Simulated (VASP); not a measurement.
# AgAu in VASP: convergence with ENAUG

AgAu:

```
Ag Au
1.0
     3.05738    0.00000    0.00000
     0.00000    3.05738    0.00000
     0.00000    0.00000    4.29529
Ag Au
1 1
Direct
  0.00152 0.00289 0.00511
  0.49702 0.50075 0.49968
```

The cell was built by a generator and needn't be a form met in nature.

The cell isn't the ideal one: atoms moved at random, drawn with an rms of 0.02 Å.

```yaml
Program: VASP 6.6.1
Task: single point
Functional: PBE
Potentials_or_basis: VASP PAW PBE potentials, release 64 (Ag, Au)
Cutoff: 520 eV
k_mesh: 7 × 7 × 5
Occupations: methfessel-paxton, width 0.1 eV
Spin: no spin polarisation
```

These are the settings of the first run; the series varies ENAUG, with any setting tied to it.

Hardware: 1 thread of Intel(R) Xeon(R) Platinum 8488C (Sapphire Rapids) (shared host).

| ENAUG | energy less the tightest run, at zero smearing (meV/atom) | largest force (eV/Å) | SCF cycles | CPU time (s) | peak memory (GiB) |
| --- | --- | --- | --- | --- | --- |
| 300 | -0.91 | 0.063 | 13 | 43 | 0.18 |
| 400 | -0.48 | 0.063 | 13 | 35 | 0.18 |
| 500 | -0.07 | 0.061 | 13 | 43 | 0.18 |
| 700 | -0.03 | 0.060 | 13 | 32 | 0.19 |
| 900 | 0.02 | 0.059 | 13 | 23 | 0.18 |
| 1200 | -0.01 | 0.060 | 13 | 40 | 0.19 |
| 1600 | 0.00 | 0.060 | 13 | 54 | 0.2 |

Against the tightest run, the energy stays within 1 meV/atom from 300 on; the largest force stays within 0.005 eV/Å from 300 on. The tightest run that finished is the yardstick and may itself not be fully converged.

Spin-orbit coupling is left out, which matters for the levels of Au.
